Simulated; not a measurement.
How settings move the G0W0 gap of KH (NiAs type)

KH, NiAs type, relaxed with r2SCAN; one-shot G0W0 without spin-orbit coupling. No spin polarisation and no zero-point or thermal motion; the cell was built from a prototype and may be hypothetical.

```cif
data_structure
_symmetry_space_group_name_H-M 'P6_3/mmc'
_symmetry_Int_Tables_number 194
_cell_length_a 3.8961
_cell_length_b 3.8961
_cell_length_c 6.8645
_cell_angle_alpha 90.000
_cell_angle_beta 90.000
_cell_angle_gamma 120.000
_cell_volume 90.24
loop_
_atom_site_label
_atom_site_type_symbol
_atom_site_symmetry_multiplicity
_atom_site_Wyckoff_symbol
_atom_site_fract_x
_atom_site_fract_y
_atom_site_fract_z
_atom_site_occupancy
K1 K 2 a 0.00000 0.00000 0.00000 1
H1 H 2 c 0.33333 0.66667 0.25000 1
```

Gaps are read over the mesh points alone. G0W0 here is at a finite number of bands, screening cutoff and k mesh, not at the basis limit.
```
 start       potentials      frequency model   mesh  empty bands  screening cutoff (eV)  Kohn-Sham gap (eV)  G0W0 gap (eV)        rough cost
   PBE              PAW  contour deformation  6×6×2          146                     80                3.43           5.68   60 core-seconds
   PBE              PAW  contour deformation  6×6×2          339                    140                3.43           5.78    3 core-minutes
   PBE              PAW  contour deformation  6×6×2          623                    210                3.43           5.82   14 core-minutes
 HSE06              PAW  contour deformation  6×6×2          339                    140                4.48           6.44   10 core-minutes
   LDA              PAW  contour deformation  6×6×2          339                    140                3.04           5.57    4 core-minutes
r2SCAN              PAW  contour deformation  6×6×2          339                    140                3.91           6.14    4 core-minutes
   PBE              PAW     Godby-Needs pole  6×6×2          339                    140                3.43           5.94    5 core-minutes
   PBE              PAW  contour deformation  6×6×4          146                     80                3.43           5.67  2.4 core-minutes
   PBE  norm-conserving  contour deformation  6×6×2          339                    140                3.43           5.77    8 core-minutes
```

Over the mesh points the PBE gap of 3.43 eV becomes a quasiparticle gap of 5.82 eV (M to Γ), a change of +2.39 eV. Renormalisation factors Z lie between 0.72 and 0.83.

Raising bands and cutoff together moves the gap by +0.10 eV (80 to 140 eV), then +0.04 eV (140 to 210 eV); the last step is still large, so the basis limit isn't reached. Starting from HSE06 (4.48 eV against PBE's 3.43 eV) gives 6.44 eV, +0.66 eV from G0W0@PBE at the same screening cutoff. Starting from LDA (3.04 eV against PBE's 3.43 eV) gives 5.57 eV, -0.21 eV from G0W0@PBE at the same screening cutoff. Starting from r2SCAN (3.91 eV against PBE's 3.43 eV) gives 6.14 eV, +0.36 eV from G0W0@PBE at the same screening cutoff. The Godby-Needs plasmon pole differs from contour deformation by +0.16 eV. A 6×6×4 mesh in place of 6×6×2 changes the opening over PBE by -0.01 eV (the gap on the mesh by -0.01 eV). Norm-conserving potentials (wave cutoff 980 eV against 420 eV) shift the quasiparticle gap by -0.01 eV and the PBE gap by 0.00 eV. r2SCAN runs take a wave cutoff of 500 eV.

Hardware for the timed runs behind this: 2 threads of Intel Xeon Platinum 8488C (Sapphire Rapids). The hosts were shared with other jobs. The program was a development build.
